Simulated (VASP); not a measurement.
Set up this calculation in VASP 6.6.1, as the native input.

```yaml
Task: single point
Functional: PBEsol
Potentials_or_basis: VASP PAW PBE potentials, release 64 (Pt)
Cutoff: 520 eV
k_mesh: 6 × 6 × 6
Occupations: gaussian, width 0.1 eV
Spin: no spin polarisation
Dipole_correction: no
Further_INCAR_settings: ALGO = Normal; EDIFF = 1e-07; NBANDS = 17
```

The structure of Pt lies in POSCAR:

```
Pt
1.0
    1.7265116134      0.9968019447      3.2016087902
   -1.7265116134      0.9968019447      3.2016087902
    0.0000000000     -1.9936038895      3.2016087902
Pt
2
Direct
    0.2275400000      0.2275400000      0.2275400000
    0.7724600000      0.7724600000      0.7724600000
```

The cell was built by a generator and needn't be a form met in nature.

The input as run:

INCAR

```
SYSTEM = Pt
  PREC = Accurate
  ENCUT = 520
  EDIFF = 1E-7
  ISMEAR = 0
  SIGMA = 0.1
  LREAL = .FALSE.
  LASPH = .TRUE.
  NELM = 80
  ALGO = Normal
  ISIF = 2
  LWAVE = .FALSE.
  LCHARG = .FALSE.
  GGA = PS
  NBANDS = 17
```

KPOINTS

```
Automatic mesh
0
G
  6 6 6
  0 0 0
```

Potentials or basis: VASP PAW PBE potentials, release 64 (Pt).

Command:

```bash
$ cat potpaw_PBE.64/Pt/POTCAR > POTCAR
$ mpirun -np 1 vasp_std > vasp.out
```

Results of the run:

```yaml
Pressure: 35.0 GPa
Largest_force: 6.271 eV/Å
Band_gap_on_the_k_mesh: none (metal or under the smearing width)
```

Caveat: the k mesh is coarse (spacing up to 0.37 Å⁻¹), so the values aren't converged; the pressure on the cell as given is tens of GPa; the PAW data sets were made with another functional, which shifts forces and pressure a little.

Run time: 12 s on 1 thread of AMD EPYC 9R45 (Zen 5), on a shared host, peak memory 0.13 GiB.
